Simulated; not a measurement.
Guessed and relaxed cells of Sn₆Ge

This trial cell of Sn₆Ge was written down by chemical analogy (P6/m, No. 175). Its size is a guess.

start.cif

```cif
data_structure
_symmetry_space_group_name_H-M 'P6/m'
_symmetry_Int_Tables_number 175
_cell_length_a 8.4000
_cell_length_b 8.4000
_cell_length_c 2.9200
_cell_angle_alpha 90.000
_cell_angle_beta 90.000
_cell_angle_gamma 120.000
_cell_volume 178.43
loop_
_atom_site_label
_atom_site_type_symbol
_atom_site_symmetry_multiplicity
_atom_site_Wyckoff_symbol
_atom_site_fract_x
_atom_site_fract_y
_atom_site_fract_z
_atom_site_occupancy
Sn1 Sn 6 j 0.85714 0.57143 0.00000 1
Ge1 Ge 1 a 0.00000 0.00000 0.00000 1
```

Level of theory: DFT PBE, scalar-relativistic, plane waves, PAW. Cutoff 420 eV, Gaussian smearing, Γ-centred meshes. Cell and atoms relax first on a coarse mesh, the cell is then made exact in the group found at 0.06 to 0.08 Å, and last on a converged mesh; the steps can't lower the symmetry of their start. No spin polarisation.

end.cif

```cif
data_structure
_symmetry_space_group_name_H-M 'P6/m'
_symmetry_Int_Tables_number 175
_cell_length_a 8.4930
_cell_length_b 8.4930
_cell_length_c 3.0530
_cell_angle_alpha 90.000
_cell_angle_beta 90.000
_cell_angle_gamma 120.000
_cell_volume 190.71
loop_
_atom_site_label
_atom_site_type_symbol
_atom_site_symmetry_multiplicity
_atom_site_Wyckoff_symbol
_atom_site_fract_x
_atom_site_fract_y
_atom_site_fract_z
_atom_site_occupancy
Sn1 Sn 6 j 0.85459 0.58052 0.00000 1
Ge1 Ge 1 a 0.00000 0.00000 0.00000 1
```

The symmetry stays P6/m (No. 175). The volume per atom grows by 6.9 %, from 25.5 to 27.2 Å³. The shortest distance goes from 2.92 Å (Ge–Ge and Sn–Sn) to 3.05 Å (Ge–Ge and Sn–Sn).

```json
{"Volume per atom": "27.24 Å³", "Density": "6.83 g/cm³", "Formation energy": "+0.09 eV/atom", "Gap on the 6×6×10 mesh of the 7-atom cell": "0 eV (a metal)"}
```

Energies over the elements count from the elements' standard structures at the same level, with no fitted energy shifts. The references include grey tin. It can't be a ground state, since the elements alone are lower.

The last run used Gaussian smearing of 0.10 eV. A structure relaxed within its symmetry needn't be a true minimum. Another cell of the same search, in R-3, lies 74 meV/atom lower, so this cell isn't the stable form at this level.

Run times: 3 of the runs behind this (PBE cell relaxation; inputs of 7 to 14 atoms) needed 40 s to 3.3 min of wall time each, on 1 to 4 threads of Arm Neoverse V2. Launch command of the longest: `dft run input.yaml --threads 1 --pin off --max-ram 2560MiB --backend cpu --events-out ev --progress --plain --runs-dir out`. The hosts were shared, so the times are rough. The program was a development build.
